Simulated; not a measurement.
Method: DFT PBE, scalar-relativistic, plane waves, PAW. All cells share a 420 eV cutoff and Γ-centred k meshes spaced at most about 0.3 Å⁻¹ (2π included). No spin polarisation.

All energies are static (0 K, no zero-point motion).

Two forms of CaHI were relaxed alike.

1.

Space group P4/nmm:1 (No. 129). a = 4.022 Å, b = 4.022 Å, c = 9.848 Å, α = 90.00°, β = 90.00°, γ = 90.00°
| atom | site | symmetry | x | y | z |
| --- | --- | --- | --- | --- | --- |
| Ca | 2c | 4mm | 0.0000 | 0.5000 | 0.1235 |
| H | 2a | -4m2 | 0.5000 | 0.5000 | 0.0000 |
| I | 2c | 4mm | 0.0000 | 0.5000 | 0.7137 |

2.

Space group Cmcm (No. 63). a = 6.497 Å, b = 6.497 Å, c = 8.528 Å, α = 90.00°, β = 90.00°, γ = 90.00°
| atom | site | symmetry | x | y | z |
| --- | --- | --- | --- | --- | --- |
| Ca | 4c | m2m | 0.5000 | 0.4991 | 0.2500 |
| H | 4a | 2/m.. | 0.0000 | 0.0000 | 0.0000 |
| I | 4c | m2m | 0.5000 | 0.9990 | 0.2500 |

Question: Which would you expect to be lower, and how large is the difference?

Answer: Cell 1 is lower, by 200 meV/atom. Cell 1 has space group P4/nmm (No. 129), 26.6 Å³/atom and a gap of 3.75 eV on its mesh; cell 2 has space group Cmcm (No. 63), 30.0 Å³/atom and a gap of 2.23 eV. Counting H or I atoms around Ca (for each partner element, those within 1.25 times its shortest distance or 1.15 times the sum of covalent radii, where it is the nearest in units of that sum or under 1.3), cell 1 has Ca 9 and cell 2 has Ca 6. In cell 1, around Ca lie 4 H at 2.35 Å, 4 I at 3.26 Å, 4 Ca at 3.74 Å, 4 Ca at 4.02 Å and 1 I at 4.04 Å; around H lie 4 Ca at 2.35 Å, 4 H at 2.84 Å and 4 I at 3.46 Å; I is surrounded by 4 Ca at 3.26 Å, 4 H at 3.46 Å, 4 I at 4.02 Å and 1 Ca at 4.04 Å. In cell 2, Ca is surrounded by 2 H at 2.13 Å and 4 I at 3.25 Å; H has 2 Ca at 2.13 Å; I is surrounded by 4 Ca at 3.25 Å. Origin: cell 1, reached from a Materials Project cell, among other starts; cell 2, invented. Shaken at random and relaxed again, cell 1 came back. Checks on cell 1: no imaginary mode on a 2×2×1 q mesh.

Weakly bound directions are ill-defined at this level, which has no dispersion term (P4/nmm), and this can change margins and order among such cells. Spin–orbit coupling, which can matter for I, is left out. Kohn–Sham gaps at this level usually fall short of measured ones. The missing spin–orbit coupling can work the other way here. With hydrogen, zero-point motion can shift such differences by 10 meV/atom or more. Cells without such a test can be saddle points.
